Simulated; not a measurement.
Method: DFT PBE, scalar-relativistic, plane waves, PAW. All cells share a 420 eV cutoff and Γ-centred k meshes spaced about 0.3 Å⁻¹ or finer (0.25 for metals, 2π included). No spin polarisation.

Relaxed structures of SrLu4Ir3, with energies over the first row. Coordination counts all near atoms (those within 1.25 times the shortest distance at each site; a plus sign parts nearer from farther groups; a slash parts the counts of unlike sites).

| # | form | sites | V (Å³/atom) | coordination | ΔE (meV/atom) |
| --- | --- | --- | --- | --- | --- |
| 1 | P4/mmm | Sr 1d; Lu 4i; Ir 1c, 2g | 24.8 | Sr 16, Lu 4+5, Ir 5/8 | 0 |
| 2 | P4/mmm | Sr 1c; Lu 2g, 2g; Ir 2h, 1d | 23.8 | Sr 4+8, Lu 4+5/8+6, Ir 8+5/8+6 | 36 |

A further structure, relaxed alike:

```yaml
crystal:
  lattice:
    - [4.65800, 0.00000, 0.00000]
    - [0.00000, 4.65800, 0.00000]
    - [0.00000, 0.00000, 9.65141]
  atoms:
    - { symbol: Sr, position: [0.00000, 0.00000, 0.24700] }
    - { symbol: Lu, position: [0.50000, 0.00000, 0.90029] }
    - { symbol: Lu, position: [0.50000, 0.00000, 0.54858] }
    - { symbol: Lu, position: [0.00000, 0.50000, 0.90029] }
    - { symbol: Lu, position: [0.00000, 0.50000, 0.54858] }
    - { symbol: Ir, position: [0.00000, 0.00000, 0.73243] }
    - { symbol: Ir, position: [0.50000, 0.50000, 0.38600] }
    - { symbol: Ir, position: [0.50000, 0.50000, 0.73683] }
```

Question: Where does it fall in the ranking, and at what energy?

Answer: It is the highest, 122 meV/atom above row 1, with space group P4mm (No. 99) and 26.2 Å³/atom. Counting all near atoms, this cell has Sr 12, Lu 4+5/6+5, Ir 4+1/8+4/8+5 and row 1 has Sr 16, Lu 4+5, Ir 5/8. Around Sr lie 4 Ir at 3.56 Å, 4 Lu at 3.73 Å and 4 Lu at 4.08 Å; Lu on its first site is surrounded by 4 Ir at 2.81–2.84 Å, 5 Lu at 3.29–3.39 Å and 2 Sr at 4.08 Å; around Lu on its second site lie 6 Ir at 2.81–2.95 Å, 5 Lu at 3.29–3.39 Å and 2 Sr at 3.73 Å; around Ir on its first site lie 8 Lu at 2.84–2.93 Å and 4 Ir at 3.29 Å; 2 more sites not described.

Spin–orbit coupling, which can matter for Ir, is left out. A magnetic state wasn't ruled out in cells without spin, among them P4/mmm at 23.8 Å³/atom. Trial moments fell under 0.15 μB along the way in P4/mmm; another start might hold them. Cells relaxed within their symmetry can be saddle points.

Wall-clock times with 8 atoms in the input, where recorded: PBE single point (2 runs), 1.8 to 2.1 min each; PBE cell relaxation (3 runs), 9.8 to 18 min each. They ran on one thread of Intel Xeon at 2.5 GHz (Skylake/Cascade Lake). Launch command: `dft run input.yaml --threads 1 --pin off --max-ram 2560MiB --backend cpu --events-out ev --progress --plain --runs-dir out`. The times give a sense of scale, and aren't a controlled comparison. The hosts were shared, and the program was a development build.
